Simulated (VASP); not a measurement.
## SnS2: equation of state with PBE

The system is SnS2.

```
Sn S
1.0
     1.85143    1.06892    7.03170
    -1.85143    1.06892    7.03170
     0.00000   -2.13785    7.03170
Sn S
1 2
Direct
  0.00000 0.00000 0.00000
  0.26329 0.26329 0.26329
  0.73671 0.73671 0.73671
```

The cell was built by a generator and needn't be a form met in nature.

```yaml
Program: VASP 6.6.1
Task: equation of state
Functional: PBE
Potentials_or_basis: VASP PAW PBE potentials, release 64 (Sn_d, S)
Cutoff: 520 eV
k_mesh: 8 × 8 × 8
Occupations: fermi-dirac, width 0.05 eV
Spin: no spin polarisation
```

```json
{"Equilibrium volume": "27.81 Å³/atom", "Bulk modulus at fixed shape and positions": "60 GPa", "Pressure derivative of the bulk modulus": "4.8"}
```

Energy against volume, from the lowest point:
| volume (Å³/atom) | energy (meV/atom) |
| --- | --- |
| 26.162 | 20.71 |
| 26.719 | 8.72 |
| 27.275 | 2.01 |
| 27.832 | 0.00 |
| 28.389 | 2.19 |
| 28.945 | 8.10 |
| 29.502 | 17.34 |

All runs of the series together: 40 min on 1 thread of Intel(R) Xeon(R) Platinum 8375C CPU @ 2.90GHz (Ice Lake), with other jobs on the host.

Caveat: the cell was scaled at fixed shape and fractional positions, which overstates the stiffness of a crystal with free parameters, most of all of layers and chains.
